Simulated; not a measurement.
Theory: DFT PBE, scalar-relativistic, plane waves, PAW. All cells share a 420 eV cutoff and Γ-centred k meshes spaced at most about 0.3 Å⁻¹ (about 0.25 or finer for metals, 2π included). No spin polarisation.

Formation energies are uncorrected and refer to the elements' standard structures at the same level (H₂ as a molecule).

Temperature and zero-point effects are left out. The comparison covers the computed candidates alone. With hydrogen, zero-point motion can shift formation energies by some tens of meV/atom.

A search for LaH2Rh3 gave 4 distinct relaxed structures. Coordination counts H atoms around La and Rh (those within 1.25 times the shortest such distance or 1.15 times the sum of covalent radii; a plus sign parts nearer from farther groups; the shortest distance is added where it is long for a bond; a slash parts the counts of unlike sites). Cells relaxed within their symmetry can be saddle points.

Question: Which structure of LaH2Rh3 came out lowest?

Answer: The one with space group R-3m (No. 166), reached from: random cell. It has a = 4.677 Å, c = 12.716 Å, 13.4 Å³/atom, no gap on the mesh. Around La lie 2 Rh at 2.54 Å, 6 H at 2.72 Å, 6 Rh at 3.19 Å and 6 Rh at 3.43 Å; H has 1 Rh at 1.79 Å, 1 Rh at 2.02 Å and 3 La at 2.72 Å; around Rh on a site of symmetry -3m lie 2 H at 1.79 Å, 6 Rh at 2.73 Å and 6 La at 3.43 Å; around Rh on a site of symmetry 3m lie 1 H at 2.02 Å, 1 La at 2.54 Å, 6 Rh at 2.73–2.83 Å, 3 H at 3.03 Å and 3 La at 3.19 Å. Its energy over the elements is −0.29 eV/atom. Whether it is stable depends on the other phases of the system, which aren't compared here. An observed structure of this formula, if there is one, may be missing.

```cif
data_structure
_symmetry_space_group_name_H-M 'P 1'
_symmetry_Int_Tables_number 1
_cell_length_a 5.0258
_cell_length_b 5.0258
_cell_length_c 5.0258
_cell_angle_alpha 55.457
_cell_angle_beta 55.457
_cell_angle_gamma 55.457
_cell_volume 80.29
loop_
_atom_site_label
_atom_site_type_symbol
_atom_site_fract_x
_atom_site_fract_y
_atom_site_fract_z
_atom_site_occupancy
La1 La 0.50000 0.50000 0.50000 1
H1 H 0.14098 0.14098 0.14098 1
H2 H 0.85902 0.85902 0.85902 1
Rh1 Rh 0.00000 0.00000 0.00000 1
Rh2 Rh 0.29990 0.29990 0.29990 1
Rh3 Rh 0.70010 0.70010 0.70010 1
```

Question: How much higher is the P-3m1 structure with 15.5 Å³/atom and coordination La 6, Rh 1/6+6 from 3.4 Å (reached from: random cell)?

Answer: 74 meV/atom. It has no gap on its mesh.

Question: How much higher is the Cmm2 structure with 16.2 Å³/atom and coordination La 4, Rh 2/4 from 2.9 Å (reached from: random cell)?

Answer: 64 meV/atom. It has no gap on its mesh.

Some types were kept out of the candidates beforehand, so the set may lack a known form.
